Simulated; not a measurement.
All numbers below come from DFT PBE, scalar-relativistic, plane waves, PAW. All cells share a 420 eV cutoff and Γ-centred k meshes spaced at most about 0.3 Å⁻¹ (2π included). No spin polarisation.

Each guess is relaxed in cell and atoms at zero pressure, on a coarse mesh first where it starts far from rest and then on a converged one. The steps can't lower the symmetry of the start, but it can rise. Energies are static (0 K, no zero-point motion).

Two unrelaxed guesses for HfSn3Se8:

A.

```
CELL_PARAMETERS angstrom
7.27685 -1.91762 0.00000
7.27685 1.91762 0.00000
-6.06403 0.00000 11.82098
ATOMIC_POSITIONS crystal
Hf 0.00000 0.00000 0.00000
Sn 0.50000 0.50000 0.75000
Sn 0.00000 0.00000 0.50000
Sn 0.50000 0.50000 0.25000
Se 0.87855 0.87855 0.10594
Se 0.37855 0.37855 0.85594
Se 0.87855 0.87855 0.60594
Se 0.37855 0.37855 0.35594
Se 0.12145 0.12145 0.89406
Se 0.62145 0.62145 0.64406
Se 0.12145 0.12145 0.39406
Se 0.62145 0.62145 0.14406
```

B.

```
CELL_PARAMETERS angstrom
7.67046 0.00000 0.00000
-3.83523 6.64282 0.00000
0.00000 0.00000 6.47462
ATOMIC_POSITIONS crystal
Hf 0.00000 0.00000 0.00000
Sn 0.50000 0.50000 0.00000
Sn 0.50000 0.00000 0.00000
Sn 0.00000 0.50000 0.00000
Se 0.83333 0.66667 0.75710
Se 0.83333 0.16667 0.75710
Se 0.33333 0.66667 0.75710
Se 0.33333 0.16667 0.75710
Se 0.66667 0.83333 0.24290
Se 0.66667 0.33333 0.24290
Se 0.16667 0.83333 0.24290
Se 0.16667 0.33333 0.24290
```

Problem. Do they relax into the same structure? If not, which is lower?

Solution. No. A ends lower, by 15 meV/atom. A: C2/m at 27.5 Å³/atom → C2/m at 30.2 Å³/atom; B: P-3m1 at 27.5 Å³/atom → P-3m1 at 30.0 Å³/atom. Counting Se atoms around Hf and Sn (those within 1.25 times the shortest such distance or 1.15 times the sum of covalent radii, 1.27 where that leaves under three), the end of A and the end of B both have Hf 6, Sn 6. End of A. Conventional cell: a = 15.687 Å, b = 3.841 Å, c = 13.413 Å, β = 116.3°. Hf has 6 Se at 2.70–2.73 Å; around Sn on a site of symmetry m lie 6 Se at 2.73–2.79 Å; Se on its first site is surrounded by 2 Sn at 2.73 Å and 1 Hf at 2.73 Å; 4 more sites not described. End of B. Conventional cell: a = 7.713 Å, c = 6.987 Å. Around Hf lie 6 Se at 2.71 Å; Sn has 6 Se at 2.73–2.76 Å; around Se on a site of symmetry m lie 1 Hf at 2.71 Å and 2 Sn at 2.76 Å; 1 more site not described.

Cells without such a test can be saddle points. Shaken at random and relaxed again, the end of B came back. Neither end is the lowest form computed: that has Hf and Sn ordered on cadmium iodide sites, space group P-3m1 (No. 164) and lies 26 meV/atom below the better end. Weakly bound directions are ill-defined at this level, which has no dispersion term (C2/m, P-3m1), and this can change margins and order among such cells. Spin–orbit coupling, which can matter for Hf, is left out. Some structure types and database cells were kept out of the candidates from the start, so a known form may be missing.
